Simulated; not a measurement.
All numbers below come from DFT PBE, scalar-relativistic, plane waves, PAW. All cells share a 420 eV cutoff and Γ-centred k meshes spaced at most about 0.3 Å⁻¹ (about 0.25 or finer for metals, 2π included). No spin polarisation.

Temperature and zero-point effects are left out.

Two relaxed structures of SnC₄:

1.

```
CELL_PARAMETERS angstrom
4.91743 0.00000 0.00000
-2.45871 4.25862 0.00000
0.00000 0.00000 9.10743
ATOMIC_POSITIONS crystal
Sn 0.33333 0.66667 0.53959
Sn 0.66667 0.33333 0.46041
C 0.33333 0.66667 0.99980
C 0.16663 0.33327 0.99994
C 0.66673 0.83337 0.99994
C 0.16663 0.83337 0.99994
C 0.66667 0.33333 0.00020
C 0.83337 0.16663 0.00006
C 0.83337 0.66673 0.00006
C 0.33327 0.16663 0.00006
```

2.

```
CELL_PARAMETERS angstrom
4.91733 0.00000 0.00000
-2.45866 4.25853 0.00000
0.00000 0.00000 9.25454
ATOMIC_POSITIONS crystal
Sn 0.00000 0.00000 0.46373
Sn 0.33333 0.66667 0.54161
C 0.33333 0.66667 0.99913
C 0.16665 0.83335 0.99933
C 0.66670 0.83335 0.99933
C 0.16665 0.33330 0.99933
C 0.66667 0.33333 0.99936
C 0.83333 0.16667 0.99940
C 0.83333 0.66666 0.99940
C 0.33334 0.16667 0.99940
```

Question: Which form is favoured at zero pressure, and by what margin per atom?

Answer: They are level within the accuracy (under 1 meV/atom apart). Cell 1 has space group P-3m1 (No. 164), 19.1 Å³/atom and no gap on its mesh; cell 2 has space group P3m1 (No. 156), 19.4 Å³/atom and no gap. Counting C atoms around Sn (those within 1.25 times the shortest such distance or 1.15 times the sum of covalent radii, 1.27 where that leaves under three; a plus sign parts nearer from farther groups; the shortest distance is added where it exceeds 1.18 times the sum of covalent radii; a slash parts the counts of unlike sites), cell 1 has Sn 4+13 from 4.2 Å and cell 2 has Sn 4+13 from 4.2 Å/6+12 from 4.5 Å. Cell 1 and cell 2 both hold C–C nets. Even the lower one lies +0.10 eV/atom against the reference forms of the elements (uncorrected), so neither is stable at this level. Both come from invented guesses. The lowest form computed isn't among them: it has space group P-3m1 (No. 164), 16.8 Å³/atom and lies 20 meV/atom below the best shown.

The k mesh leaves some 4 meV/atom of noise in the energy of each metallic cell. No dispersion correction is applied, so the spacing and binding between layers, chains or molecules are poorly described (P-3m1, P3m1), and this can change margins and order among such cells. Cells relaxed within their symmetry can be saddle points. Some candidate types were left out of the draw beforehand, so a known form may be missing.
